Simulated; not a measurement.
**What DFT gives for CsZrCuSe$_{3}$**

```
Cs Zr Cu Se
1.0
     3.91350   -0.03960   -0.00604
     2.03712   -7.96093   -0.14030
     0.01580   -0.17705   -9.94707
Cs Zr Cu Se
2 2 2 6
Cartesian
  3.9539 -4.1741 -7.7194
  2.0734 -3.8785 -2.5708
  3.7899 -0.2859 -0.1018
  3.8408 -0.5286 -5.0990
  2.1140 -0.7580 -7.3160
  4.1988 -7.6310 -2.7028
  1.9225 -1.9937 -9.6132
  3.9986 -6.0893 -4.5530
  3.7666 -6.3400 -0.6412
  1.8696 -2.1766 -5.3742
  2.0618 -7.5378 -7.6820
  4.1812 -1.1619 -2.6799
```

The numbers come from plane-wave PAW DFT: r2SCAN, no spin polarisation, 500 eV, 5×3×2 (shifted by 0.5, 0.5, 0.5 steps) k points, fermi-dirac occupations (width 0.1 eV). Nothing was relaxed.

- Band edges: Within 0.7 eV of the edges, the states project mainly on Se p (62 %) and Cu d (27 %) below the gap and on Zr d (71 %) and Se p (18 %) above it.
- Formation energy: -1.16 eV an atom against the elements' usual phases (free molecules for gases, crystals otherwise, with no correction for O₂ or N₂), so it is bound against them; other compounds may still compete. Relaxing would lower it.
- Electronic structure: The gap on the k mesh is 1.08 eV; the mesh may miss the band edges, so the true gap of this level can be smaller.
- Forces: The largest is on Zr4: 2.87 eV/Å, components (0.07, 2.82, 0.55). It makes 93° with the line to a nearest neighbour, Se12 at 2.52 Å.
- Contacts: Cu–Se at 2.16 Å: least valence density 0.70 e/Å³ and ELF 0.38 there. Zr–Se at 2.47 Å: least valence density 0.57 e/Å³ and ELF 0.35 there. Zr–Cu at 2.82 Å: least valence density 0.24 e/Å³ and ELF 0.21 there. Both are smooth PAW fields, read partly inside the augmentation spheres.

Origin: a strained cell with displaced atoms, so it need not be a known compound. Caveats: an odd or shifted mesh can miss the band edges, so this level's true gap may be smaller; atoms or cell far from equilibrium.

Run time: the run behind this (12 atoms in its input) needed 3.1 min on 2 threads (processor not recorded). The program was a development build.
